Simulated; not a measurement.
Relaxed sheet of GdClF:

```xyz
3
Lattice="3.6970 0.0000 0.0000 -1.8485 3.2017 0.0000 0.0000 0.0000 32.0000" Properties=species:S:1:pos:R:3 pbc="T T F"
Gd    0.0000    0.0000   16.2130
F     0.0000    2.1345   17.3443
Cl    1.8485    1.0672   14.4426
```

Level of theory: DFT PBE+D3(BJ), scalar-relativistic, plane waves, PAW. Settings: cutoff 420 eV, Γ-centred mesh 15×15×1 on the computed 3-atom cell, Gaussian smearing of 0.10 eV; collinear spin with starting moments 7.4 0.0 0.0 μB. No periodic images along c.

Atoms relax at each strain; gaps are the least on the k mesh and, where one was run, the band path; stress is positive in compression; a small gap beside an unstrained semimetal counts as not resolved, since a crossing can lie between the k points. Unstrained, the gap is none (metal or semimetal) and the thickness 2.902 Å.

(1) How does it respond to strain along x (y held)?

The state reached may not be the lowest one. Spin-orbit coupling is left out, which matters for the bands of heavy elements. Without a Hubbard U the f levels lie too near the Fermi level, so gaps, band edges and the localisation of f electrons are unreliable. The sheet is a generated trial structure of the 1T type, which may not exist. Semilocal functionals without U can misjudge the magnetic state of such a slab.

## Answers

(1) 
```csv
strain (%),ΔE (meV/cell),σxx (N/m),σyy (N/m),gap,thickness (Å)
-2,0.4,0.22,0.40,none (metal or semimetal),2.954
+2,1.6,-0.28,-0.21,none (metal or semimetal),2.851
+5,13.4,-0.82,-0.31,none (metal or semimetal),2.772
```

Wall time of the runs with 3 atoms in the input, where recorded: PBE+D3(BJ) cell relaxation, 2.5 min; PBE+D3(BJ) relaxation (3 runs), 6.1 to 8.3 min each. They ran on 4 threads of Arm Neoverse N1. Launch command: `dft run input.yaml --threads 4 --pin off --max-ram 10240MiB --backend cpu --events-out ev --progress --plain --runs-dir out`. This isn't a like-for-like benchmark. The hosts were shared, so the times are rough. The program was a development build.
